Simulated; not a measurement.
# A series in volume scale on Ge

All results are calculated. Plane-wave DFT, scalar-relativistic PAW made under PBE with cores redone for the functional, no dispersion; the given relaxed cell is scaled uniformly, energy at zero smearing counts from the unscaled cell, pressure at the given Fermi-Dirac smearing is positive in compression.

The cell before it is scaled or strained (space group P6_3/mmc, No. 194):
```
CELL_PARAMETERS angstrom
3.08560 0.00000 0.00000
-1.54280 2.67220 0.00000
0.00000 0.00000 4.77980
ATOMIC_POSITIONS crystal
Ge 0.33333 0.66667 0.25000
Ge 0.66667 0.33333 0.75000
```

Settings of every row: spin polarised no; functional revPBE; wave cutoff 420 eV; smearing width 0.1 eV; k mesh 13x13x8.

Atom starting moment: 0 on all atoms.

Limits: the cell comes from a prototype or a list of computed structures and needn't be the stable phase.

```
row  volume scale  V (Å³/atom)  pressure (GPa)  energy change per atom (meV)
  1          0.88       17.341           10.04                         65.47
  2          0.92       18.129               6                         27.49
  3          0.96       18.917            2.79                          6.88
  4          1.04       20.494               ?                             ?
  5          1.08       21.282           -3.53                         17.31
  6          1.12        22.07           -4.92                         37.83
```

Question: what pressure and energy change per atom should row 4 give?

Worked fit of pressure. Take u = (V_r/V)^(2/3) − 1 with V_r = 18.917 Å³ an atom, which is twice the finite (Eulerian) strain; such expansions in the strain, on which the Birch-Murnaghan equation of state is built, carry the rest volume and the bulk modulus. The shown rows have u = 0.05971, 0.02877, 0, -0.07553, -0.09767. Least squares give pressure = 2.796 + 104.85 × u + 268.9 × u² GPa; a straight line predicts inner rows, each left out in turn, worse (root mean square 0.71 against 0.067 GPa). The rows lie off it by 0.02, -0.04, -0.01, 0.06, -0.04 (root mean square 0.038 GPa). The withheld row has u = -0.05198, so the fit gives 2.796 + 104.85 × (-0.05198) + 268.9 × (-0.05198)² = -1.93 GPa.

The calculation gave -1.85 GPa. The fit lies 0.08 GPa (4.3 % of the value, 0.53 % of the column's range) below it; its largest miss of a shown row is 0.06 GPa.

Worked fit of energy change per atom. Take u = (V_r/V)^(2/3) − 1 with V_r = 18.917 Å³ an atom, which is twice the finite (Eulerian) strain; such expansions in the strain, on which the Birch-Murnaghan equation of state is built, carry the rest volume and the bulk modulus. The shown rows have u = 0.05971, 0.02877, 0, -0.07553, -0.09767. Least squares give energy change per atom = 6.844 + 487.25 × u + 8251.7 × u² meV; a straight line predicts inner rows, each left out in turn, worse (root mean square 22 against 0.27 meV). The rows lie off it by 0.11, -0.20, 0.04, 0.19, -0.14 (root mean square 0.15 meV). The withheld row has u = -0.05198, so the fit gives 6.844 + 487.25 × (-0.05198) + 8251.7 × (-0.05198)² = 3.81 meV.

The calculation gave 4.16 meV. The fit lies 0.35 meV (8.4 % of the value, 0.57 % of the column's range) below it; its largest miss of a shown row is 0.20 meV.

Time and hardware: 7 timed runs behind this (revPBE equation of state; inputs of 2 atoms) needed 1.4 to 2 s of wall time each (median 1.6 s), on 2 threads of Arm Neoverse V2. Launch command: `dft run input.yaml --threads 2 --pin off --max-ram 5120MiB --backend cpu --events-out ev --progress --plain --runs-dir out`. The hosts were shared, so the times are rough. The program was a development build.
